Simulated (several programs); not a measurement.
## Many methods on one cell: Cu2Te (antifluorite)

Cu2Te built on the antifluorite prototype, relaxed with r2SCAN in the unnamed code, was computed with several methods. Space group Fm-3m (No. 225), cubic; a = 6.119 Å in the conventional setting, 19.09 Å³ an atom. Te is surrounded by 8 Cu at 2.65 Å; Cu is surrounded by 4 Te at 2.65 Å. These are computed values for a spin-unpolarised cell that may be hypothetical; none is a measurement.

```cif
data_structure
_symmetry_space_group_name_H-M 'Fm-3m'
_symmetry_Int_Tables_number 225
_cell_length_a 6.1191
_cell_length_b 6.1191
_cell_length_c 6.1191
_cell_angle_alpha 90.000
_cell_angle_beta 90.000
_cell_angle_gamma 90.000
_cell_volume 229.12
loop_
_atom_site_label
_atom_site_type_symbol
_atom_site_symmetry_multiplicity
_atom_site_Wyckoff_symbol
_atom_site_fract_x
_atom_site_fract_y
_atom_site_fract_z
_atom_site_occupancy
Te1 Te 4 a 0.00000 0.00000 0.00000 1
Cu1 Cu 8 c 0.25000 0.75000 0.75000 1
```

Gaps and times are for a single point on this cell; volume and bulk modulus come from each method's own relaxation or energy curve at fixed shape. Times are rough, from shared hosts (Arm Neoverse V2). PM6 (MOPAC), PM7 (MOPAC), GFN1-xTB (tblite), GFN2-xTB (tblite) treat a cluster of cells at its zone centre, which samples few k points: where these miss a band edge, the gap comes out too large for that reason alone. Gaps from k meshes are read at a limited set of points (mesh, symmetry points, PBE's band edges), so each method's own least gap may be somewhat smaller. xTB and the PM methods were fitted mostly to molecules, and can miss a solid's gap by electronvolts. Minimal bases can be far off for gaps. Times of the plane-wave ladder aren't listed, since it ran on unlike processors and cards. d marks a direct gap, i an indirect one (no mark: not told apart), a dash a value that wasn't computed or didn't pass its checks.

```csv
method,kind,gap (eV),own volume (Å³/atom),bulk modulus (GPa),atoms computed,processor time
PBEsol,semilocal,–,18.50,–,3,–
light PBE (260 eV and a coarse mesh),light plane-wave,0,–,–,3,1 s
PBE,semilocal,overlap 0.06,19.63,70,3,–
LDA,semilocal,overlap 0.15,17.87,–,3,–
PBE/single zeta (GPAW),small basis,overlap 0.76,–,–,3,–
GFN1-xTB (tblite),tight binding,3.40,19.46,98,cluster,–
GFN2-xTB (tblite),tight binding,2.28,20.64,55,cluster,–
r2SCAN,semilocal,0.27 d,19.09,78,3,–
PBE/SZV (CP2K),small basis,0.10 d,–,–,3,–
PM7 (MOPAC),semi-empirical,14.41,–,–,cluster,–
PBE+SOC,semilocal,overlap 0.24,–,–,3,–
PBE/DZVP (CP2K),small basis,0,20.22,68,3,–
PM6 (MOPAC),semi-empirical,4.72,–,–,cluster,–
HSE06,hybrid,0.89 d,19.76,–,3,–
PBE0,hybrid,1.49 d,–,–,3,–
HSE06+SOC,hybrid,0.71 d,–,–,3,–
```

Against HSE06 (0.89 eV) and with closed or daggered gaps left aside, the nearest gap at the points sampled is that of HSE06+SOC (-0.18 eV) and the farthest that of PM7 (MOPAC) (+13.52 eV). HSE06 is only a yardstick of convenience, and nearness to it can be luck.

Volumes against r2SCAN's: PBEsol -3.1 %, PBE +2.8 %, LDA -6.4 %, GFN1-xTB (tblite) +1.9 %, GFN2-xTB (tblite) +8.1 %, PBE/DZVP (CP2K) +5.9 %, HSE06 +3.5 %.

With PBE the bands overlap or touch, or nearly. Semilocal functionals can close a real gap, so this doesn't show a metal; small gaps of other methods may in turn close between the points read or with spin-orbit coupling, and the solid may be a semimetal.

Only the rows marked +SOC include spin-orbit coupling.
